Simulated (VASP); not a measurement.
# Pb: heating by molecular dynamics

Pb, Fm-3m (no. 225), 12 atoms in the cell. PBE, molecular dynamics; PAW potentials Pb (PBE set).

Ensemble: ramp; Target temperature (K): 800; Final target temperature (K): 1300; Thermostat: velocity scaling every 10 steps.

## Input

INCAR:
```
  ALGO = Fast
  EDIFF = 1E-5
  ENCUT = 200
  GGA = PE
  IBRION = 0
  ISIF = 2
  ISMEAR = -1
  ISYM = 0
  KPAR = 4
  LASPH = True
  LCHARG = False
  LREAL = Auto
  LWAVE = False
  MDALGO = 0
  NBLOCK = 10
  NELM = 60
  NELMIN = 4
  NSW = 287
  POTIM = 4.0
  PREC = Normal
  RANDOM_SEED = 320264 0 0
  SIGMA = 0.069
  SMASS = -1
  TEBEG = 800
  TEEND = 1300
```

KPOINTS:
```
k-points
0
Monkhorst-Pack
  2 2 2
```

POSCAR:
```
Pb
1.0
    0.0000000000      4.9500400000      4.9500400000
    4.9500400000      0.0000000000      4.9500400000
    7.4250600000      7.4250600000      0.0000000000
Pb
12
Direct
    0.0000000000      0.0000000000      0.0000000000
    0.0000000000      0.0000000000      0.3333333333
    0.0000000000      0.0000000000      0.6666666667
    0.0000000000      0.5000000000      0.0000000000
    0.0000000000      0.5000000000      0.3333333333
    0.0000000000      0.5000000000      0.6666666667
    0.5000000000      0.0000000000      0.0000000000
    0.5000000000      0.0000000000      0.3333333333
    0.5000000000      0.0000000000      0.6666666667
    0.5000000000      0.5000000000      0.0000000000
    0.5000000000      0.5000000000      0.3333333333
    0.5000000000      0.5000000000      0.6666666667
```

Commands:
```
cat potpaw_PBE.64/Pb/POTCAR > POTCAR
mpirun -np 4 vasp_std > vasp.out
```

## Result

- Mean temperature (K): 1022
- Rise of the mean potential energy above the start (meV/atom): 134.0
- Mean pressure (GPa): 4.24
- Electronic steps per ionic step after the first: 4.0

Course of the run:

| Time (fs) | Temperature (K) | Potential energy less the first (meV/atom) |
|---|---|---|
| 4 | 802 | 0.0 |
| 88 | 799 | 76.5 |
| 172 | 867 | 107.7 |
| 256 | 810 | 196.2 |
| 352 | 1022 | 168.0 |
| 436 | 1006 | 156.2 |
| 520 | 1066 | 139.7 |
| 604 | 1070 | 136.6 |
| 688 | 1099 | 88.2 |
| 772 | 1124 | 116.4 |
| 868 | 1102 | 146.9 |
| 952 | 1129 | 188.1 |
| 1036 | 1376 | 148.6 |
| 1120 | 1215 | 147.7 |

REPORT:
```
RANDOM_SEED =            320264                0                0

           RANDOM_SEED =            320264                0                0

           RANDOM_SEED =            320264                0                0

           RANDOM_SEED =            320264                0                0

           RANDOM_SEED =            320264                0                0

           RANDOM_SEED =            320264                0                0

           RANDOM_SEED =            320264                0                0

           RANDOM_SEED =            320264                0                0

           RANDOM_SEED =            320264                0                0

           RANDOM_SEED =            320264                0                0

           RANDOM_SEED =            320264                0                0

           RANDOM_SEED =            320264                0                0

           RANDOM_SEED =            320264                0                0

           RANDOM_SEED =            320264                0                0

           RANDOM_SEED =            320264                0                0

[... 5 lines left out ...]

           RANDOM_SEED =            320264                0                0

           RANDOM_SEED =            320264                0                0

           RANDOM_SEED =            320264                0                0

           RANDOM_SEED =            320264                0                0

           RANDOM_SEED =            320264                0                0

           RANDOM_SEED =            320264                0                0

           RANDOM_SEED =            320264                0                0

           RANDOM_SEED =            320264                0                0

           RANDOM_SEED =            320264                0                0

           RANDOM_SEED =            320264                0                0

           RANDOM_SEED =            320264                0                0
```

OSZICAR:
```
N       E                     dE             d eps       ncg     rms          rms(c)
DAV:   1     0.125225550128E+03    0.12523E+03   -0.85835E+03   248   0.539E+02
DAV:   2    -0.292352553778E+02   -0.15446E+03   -0.14700E+03   291   0.119E+02
DAV:   3    -0.434897663505E+02   -0.14255E+02   -0.13545E+02   328   0.391E+01
DAV:   4    -0.437786374367E+02   -0.28887E+00   -0.28668E+00   298   0.669E+00
DAV:   5    -0.437870014777E+02   -0.83640E-02   -0.83607E-02   321   0.112E+00    0.166E+01
RMM:   6    -0.437043914562E+02    0.82610E-01   -0.24436E-02   248   0.575E-01    0.101E+01
RMM:   7    -0.436564845183E+02    0.47907E-01   -0.80670E-02   248   0.102E+00    0.685E-01
RMM:   8    -0.436583081401E+02   -0.18236E-02   -0.10519E-02   254   0.443E-01    0.107E-01
RMM:   9    -0.436583554439E+02   -0.47304E-04   -0.17301E-03   274   0.164E-01    0.488E-02
RMM:  10    -0.436583708855E+02   -0.15442E-04   -0.24457E-04   222   0.648E-02    0.533E-02
RMM:  11    -0.436584986197E+02   -0.12773E-03   -0.12134E-04   221   0.494E-02    0.185E-01
RMM:  12    -0.436582867738E+02    0.21185E-03   -0.30971E-04   296   0.620E-02    0.437E-02
[... left out ...]
    272 T=  1282. E= -.40158383E+02 F= -.41981419E+02 E0= -.41940107E+02  EK= 0.18230E+01 SP= 0.00E+00 SK= 0.00E+00
    279 T=  1225. E= -.40158409E+02 F= -.41900875E+02 E0= -.41853759E+02  EK= 0.17425E+01 SP= 0.00E+00 SK= 0.00E+00
[... last step whole ...]
       N       E                     dE             d eps       ncg     rms          rms(c)
DAV:   1    -0.418854039633E+02    0.15471E-01   -0.43494E-03   304   0.124E+00    0.454E-03
RMM:   2    -0.418854229497E+02   -0.18986E-04   -0.20148E-04   235   0.360E-02    0.423E-03
RMM:   3    -0.418854264011E+02   -0.34513E-05   -0.35082E-05   179   0.169E-02    0.399E-03
RMM:   4    -0.418854270443E+02   -0.64324E-06   -0.68223E-06   121   0.803E-03
    280 T=  1215. E= -.40158378E+02 F= -.41885427E+02 E0= -.41837539E+02  EK= 0.17270E+01 SP= 0.00E+00 SK= 0.00E+00
```

Limits: 1120 fs of 12 atoms are too short for converged averages.

VASP 6.6.1 took 405 s on 4 cores (Intel Xeon 6975P-C (Granite Rapids)), a shared host.
